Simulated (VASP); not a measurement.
**GaAs (distorted NiAs): one PBE single-point calculation in two programs**

```
Ga As
1.0
     3.58800   -0.04390   -0.02440
    -1.83200    3.30250   -0.01950
    -0.04130   -0.06200    6.39370
Ga As
2 2
Cartesian
  1.6989 3.2465 -0.0082
  3.4950 -0.0045 3.2439
  -0.0197 2.1050 1.5650
  1.7705 1.0393 4.7895
```

The two codes use different PAW datasets and cutoffs. VASP's cell holds 36 valence electrons and the unnamed code's 56. The unnamed code's stress includes a Pulay correction; VASP's doesn't.

Cutoffs: 520 eV in VASP, 420 eV in the unnamed code. k meshes: 6×6×4 and 6×6×4.

```csv
,VASP,unnamed code
gap between bands v and c on the k mesh,-3.81 eV (bands overlap: a metal),-3.80 eV (bands overlap: a metal)
least direct gap on the k mesh,0.05 eV,0.05 eV
pressure,4.8 GPa,4.6 GPa
largest force,0.43 eV/Å,0.43 eV/Å
```

Forces (eV/Å), VASP:

```json
{"atom": "Ga", "Fx": "0.232", "Fy": "-0.068", "Fz": "-0.025"}
{"atom": "Ga", "Fx": "0.236", "Fy": "-0.257", "Fz": "-0.258"}
{"atom": "As", "Fx": "-0.194", "Fy": "0.175", "Fz": "0.169"}
{"atom": "As", "Fx": "-0.274", "Fy": "0.151", "Fz": "0.113"}
```

unnamed code:

```csv
atom,Fx,Fy,Fz
Ga,0.228,-0.067,-0.024
Ga,0.232,-0.253,-0.253
As,-0.189,0.174,0.166
As,-0.271,0.145,0.111
```

The PBE single point behind this (4 atoms in its input) took 95 s of wall time on one MPI rank of Intel Xeon Platinum 8488C. Command: `mpirun -np 1 vasp_std`. The host was shared with other jobs, which can slow a run.
